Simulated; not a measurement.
This run works on a generated trial structure, not on a known crystal.

Input and command of a plane-wave DFT calculation:

```yaml
crystal:
  lattice:
    - [4.41398052, 0.0, 0.0]
    - [-2.20699026, 3.82261926, 0.0]
    - [0.0, 0.0, 10.812]
  atoms:
    - { symbol: Sc, position: [0.33333333, 0.66666667, 0.66666667] }
    - { symbol: Sc, position: [0.66666667, 0.33333333, 0.33333333] }
    - { symbol: Cl, position: [0.66666667, 0.33333333, 0.58333333] }
    - { symbol: Cl, position: [0.0, 0.0, 0.25] }
    - { symbol: Cl, position: [0.33333333, 0.66666667, 0.91666667] }
    - { symbol: Cl, position: [0.33333333, 0.66666667, 0.41666667] }
    - { symbol: Cl, position: [0.66666667, 0.33333333, 0.08333333] }
    - { symbol: Cl, position: [0.0, 0.0, 0.75] }
basis:
  ecutwfc: 420
kpoints:
  mp_grid: { grid: [6, 6, 2] }
hamiltonian:
  xc: pbe
scf:
  occupations: { method: gaussian, width: 0.1 }
  lower_state_search: "off"
output:
  forces: true
  stress: true
  eigenvalues: true
relax:
  adjacent_minimum: "off"
  f_tol: 0.04
  max_steps: 70
  cell: { stress_tol: 0.4 }
```

```bash
dft run input.yaml --threads 1 --pin off --max-ram 2560MiB --backend cpu --events-out ev --progress --plain --runs-dir out
```

Processor: Intel(R) Xeon(R) Processor @ 2.50GHz (Skylake/Cascade Lake), 1 thread, on a host shared with other jobs.

Problem. How long does it run, and how much memory does it take?

Solution. About 2.2 min, peak memory 0.5 GiB. It solves 40 bands at 14 k points (after reduction by symmetry) with about 4317 plane waves (on the last cell), in 69 SCF iterations over 10 ionic steps.
